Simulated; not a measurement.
LaP in the rocksalt structure

The computed numbers are results of r²SCAN, scalar-relativistic (no spin polarisation) in a plane-wave PAW code at 500 eV, 10×10×10 k-mesh, Gaussian smearing of 0.05 eV; PAW files: the program's generated set soft_2.

```
La P
1.0
     0.00000    3.03592    3.03592
     3.03592    0.00000    3.03592
     3.03592    3.03592    0.00000
La P
1 1
Direct
  0.50000 0.50000 0.50000
  0.00000 0.00000 0.00000
```

The start was a prototype's sites filled with these elements; the Crystallography Open Database holds the compound in this structure.

The cell is relaxed to zero pressure at this level.

Elastic constants come from the stress of slightly strained cells with relaxed atoms, in GPa, Voigt order xx, yy, zz, yz, xz, xy in the Cartesian frame of the vectors above.

(1) Give the elastic tensor.

Answer:

(1) 
```
168  30  30   0   0   0
 30 168  30   0   0   0
 30  30 168   0   0   0
  0   0   0  37   0   0
  0   0   0   0  37   0
  0   0   0   0   0  37
```

**Question.** Is the crystal mechanically stable, and what are its polycrystalline moduli?

**Answer.** Stable against homogeneous strain: the smallest eigenvalue of the tensor is 37 GPa. Hill averages: K = 76 GPa, G = 48 GPa, E = 118 GPa, ν = 0.24.

For a cubic crystal three numbers say it all: C11 = 167.9, C12 = 30.1, C44 = 37.0 GPa. K = (C11 + 2C12)/3 = 76.0 GPa. The two shear moduli are C44 and C′ = (C11 − C12)/2 = 68.9 GPa, so Zener's ratio C44/C′ is 0.54: the crystal is stiffest along ⟨100⟩ and softest along ⟨111⟩. The Cauchy pressure C12 − C44 is -6.9 GPa; pair forces would make it zero if every atom sat on a centre of inversion, as here.

The equation of state, an independent route, gives B0 = 76 GPa, against 76 GPa here.

Cost: 11 s on 2 threads of AMD EPYC 9R45 96-Core Processor (Zen 5), with other jobs on the host, peak memory 0.69 GiB.

Spin–orbit coupling, which matters for such heavy elements, is left out.
